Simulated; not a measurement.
The calculation used DFT PBE, scalar-relativistic, plane waves, PAW. Settings: cutoff 420 eV, Γ-centred meshes spaced at most about 0.3 Å⁻¹, and about 0.25 Å⁻¹ or finer for metals (2π included), Gaussian smearing. No spin polarisation.

These are static total energies at zero pressure.

Two relaxed structures of Al5As:

A.

Space group Cmmm (No. 65). a = 4.115 Å, b = 12.677 Å, c = 3.942 Å, α = 90.00°, β = 90.00°, γ = 90.00°
```
atom  site  symmetry       x       y       z
  Al    4i       m2m  0.5000  0.1713  0.0000
  Al    2c       mmm  0.5000  0.0000  0.5000
  Al    4j       m2m  0.0000  0.1708  0.5000
  As    2a       mmm  0.0000  0.0000  0.0000
```

B.

Space group P6_322 (No. 182). a = 5.026 Å, b = 5.026 Å, c = 9.332 Å, α = 90.00°, β = 90.00°, γ = 120.00°
| atom | site | symmetry | x | y | z |
| --- | --- | --- | --- | --- | --- |
| Al | 6g | .2. | 0.0000 | 0.6693 | 0.5000 |
| Al | 2b | 3.2 | 0.0000 | 0.0000 | 0.2500 |
| Al | 2d | 3.2 | 0.3333 | 0.6667 | 0.7500 |
| As | 2c | 3.2 | 0.6667 | 0.3333 | 0.7500 |

Problem. Which would you expect to be lower, and how large is the difference?

Solution. They are level within the accuracy (4 meV/atom apart, with B the lower in these runs). A has Al and As ordered on fcc sites, space group Cmmm (No. 65), 17.1 Å³/atom and no gap on its mesh; B has Al and As ordered on dhcp sites, space group P6_322 (No. 182), 17.0 Å³/atom and no gap. Counting Al atoms around As (those within 1.25 times the shortest such distance or 1.15 times the sum of covalent radii, 1.27 where that leaves under three; the shortest distance is added where it exceeds 1.18 times the sum of covalent radii), A has As 12 from 2.8 Å and B has As 12 from 2.9 Å. Even the lower one lies +0.07 eV/atom against the reference forms of the elements (uncorrected), so neither is stable at this level. In A, around Al on a site of symmetry m2m lie 10 Al at 2.81–2.93 Å and 2 As at 2.99 Å; around Al on a site of symmetry mmm lie 4 As at 2.85 Å and 8 Al at 2.93–2.99 Å; around As lie 12 Al at 2.85–2.99 Å; 1 more site not described. In B, Al on a site of symmetry 2 is surrounded by 10 Al at 2.86–2.91 Å and 2 As at 2.88 Å; around Al on a site of symmetry 32 lie 9 Al at 2.86–2.90 Å and 3 As at 2.90 Å; As is surrounded by 12 Al at 2.88–2.90 Å; 1 more site not described. Both come from invented guesses. The lowest form computed isn't among them: it has space group Pmm2 (No. 25), 19.3 Å³/atom and lies 91 meV/atom below the best shown.

For metals, differences of a few meV/atom aren't resolved. Cells relaxed within their symmetry can be saddle points. Some candidate types were left out of the draw beforehand, so a known form may be missing.
